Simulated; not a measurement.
RbNb₂: from a trial structure to a relaxed crystal

Theory: DFT PBE, scalar-relativistic, plane waves, PAW. Cutoff 420 eV, Γ-centred k mesh, Gaussian smearing, no spin polarisation in the final step.

The start puts RbNb₂ on the cubic Laves (C15) structure type (Fd-3m, No. 227), with Rb in place of Mg, Nb in place of Cu, at a guessed volume.

```
CELL_PARAMETERS angstrom
0.00000 4.18699 4.18699
4.18699 0.00000 4.18699
4.18699 4.18699 0.00000
ATOMIC_POSITIONS crystal
Rb 0.00000 0.00000 0.00000
Rb 0.25000 0.25000 0.25000
Nb 0.62500 0.62500 0.62500
Nb 0.12500 0.62500 0.62500
Nb 0.62500 0.62500 0.12500
Nb 0.62500 0.12500 0.62500
```

Cell and atoms relax at zero pressure; the relaxation can't lower the symmetry of the start.

Energies over the elements count from the elements' standard structures at the same level, with no empirical corrections.

(1) Which crystal results?

(2) What are its volume, energy, density and gap?

## Answers

(1) It keeps Fd-3m (No. 227). The result has the cubic Laves (C15) structure. Conventional cell: a = 8.474 Å. Rb is coordinated by 12 Nb at 3.51 Å and 4 Rb at 3.67 Å; Nb has 6 Nb at 3.00 Å and 6 Rb at 3.51 Å.

```cif
data_structure
_symmetry_space_group_name_H-M 'Fd-3m:1'
_symmetry_Int_Tables_number 227
_cell_length_a 8.4741
_cell_length_b 8.4741
_cell_length_c 8.4741
_cell_angle_alpha 90.000
_cell_angle_beta 90.000
_cell_angle_gamma 90.000
_cell_volume 608.53
loop_
_atom_site_label
_atom_site_type_symbol
_atom_site_symmetry_multiplicity
_atom_site_Wyckoff_symbol
_atom_site_fract_x
_atom_site_fract_y
_atom_site_fract_z
_atom_site_occupancy
Rb1 Rb 8 a 0.50000 0.00000 0.50000 1
Nb1 Nb 16 d 0.12500 0.62500 0.12500 1
```

(2) The volume per atom is 25.36 Å³, the density is 5.92 g/cm³ and the energy over the elements is 1.55 eV/atom. The gap on the 8×8×8 mesh is 0 eV (a metal).

The final run used a 8×8×8 mesh on its 6-atom cell and 0.10 eV smearing. For metals, differences of a few meV/atom aren't resolved. A later test with randomly moved atoms lowered the energy by 179 meV/atom on a coarse mesh, so it isn't stable against such moves and is likely a saddle point held by symmetry.

Cost: 5 runs of about 7 core-minutes in all, on Intel Xeon 6975P-C (Granite Rapids) (shared hosts).